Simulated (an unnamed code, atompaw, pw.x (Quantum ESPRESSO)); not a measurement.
**pw.x on fcc V: one setting changed**

Potential: PAW, atompaw 4.2.0.5, PBE; core [Ne], reference 3s2 3p6 3d3 4s2 4p0; waves: 3s (bound): rc 1.60 bohr; 4s (bound): rc 1.60 bohr; 3p (bound): rc 1.05 bohr; 4p (bound, empty): rc 1.60 bohr; 3d (bound): rc 1.60 bohr; 3d channel at 3.2 Ry: rc 1.60 bohr; local part: troulliermartins scheme with l = 3 at 0 Ry, radius 1.45 bohr; core correction: smooth core density matched at 1.55 bohr; augmentation: sinc compensation charge, radius 1.60 bohr; PAW radius 1.60 bohr; waves and projectors: custom rrkj vanderbiltortho.

The reference run (k-mesh 15³, cutoffs 145/900 Ry, Fermi–Dirac 0.01 Ry, mixing_beta 0.4, conv_thr 1e-9, no spin) gives -1.00 GPa at 13.969 Å³/atom, where all-electron LAPW gives -0.35 GPa. This run, with its own iteration cap, changes ecutwfc to 8, a wrong or extreme entry chosen on purpose.

```
&control
  calculation='scf', prefix='x', pseudo_dir='./', outdir='./tmp', tstress=.true., disk_io='none'
/
&system
  ibrav=0, nat=1, ntyp=1, ecutwfc=8, ecutrho=900, nbnd=14,
  occupations='smearing', smearing='fd', degauss=0.01
/
&electrons
  conv_thr=1e-09, mixing_beta=0.4, electron_maxstep=70
/
ATOMIC_SPECIES
V 1.0 V.UPF
CELL_PARAMETERS angstrom
  0.00000000 1.91151821 1.91151821
  1.91151821 0.00000000 1.91151821
  1.91151821 1.91151821 0.00000000
ATOMIC_POSITIONS crystal
V 0.0000 0.0000 0.0000
K_POINTS automatic
15 15 15 0 0 0
```

```bash
pw.x < V.scf.in > V.scf.out
```

Q: How does the run end?

A: It stops with "cdiaghg: S matrix not positive definite".

```
Message from routine setup:
     using ibrav=0 with symmetry is DISCOURAGED, use correct ibrav instead
     lattice parameter (alat)  =       5.1085  a.u.
     unit-cell volume          =      94.2675 (a.u.)^3
     number of electrons       =        13.00
     number of Kohn-Sham states=           14
     kinetic-energy cutoff     =       8.0000  Ry
     charge density cutoff     =     900.0000  Ry
     scf convergence threshold =      1.0E-09
     Exchange-correlation= SLA PW PBX PBC
     number of k points=   120  Fermi-Dirac smearing, width (Ry)=  0.0100
     iteration #  1     ecut=     8.00 Ry     beta= 0.40
     total energy              =    -202.40553001 Ry
     estimated scf accuracy    <       8.04816616 Ry
     iteration #  2     ecut=     8.00 Ry     beta= 0.40
     Error in routine cdiaghg (55):
     S matrix not positive definite
```

The run took about 1.9 s on one core of a shared host (Intel(R) Xeon(R) 6975P-C, 192 threads, 378 GiB, load 145).

Quantum ESPRESSO was version 7.5.
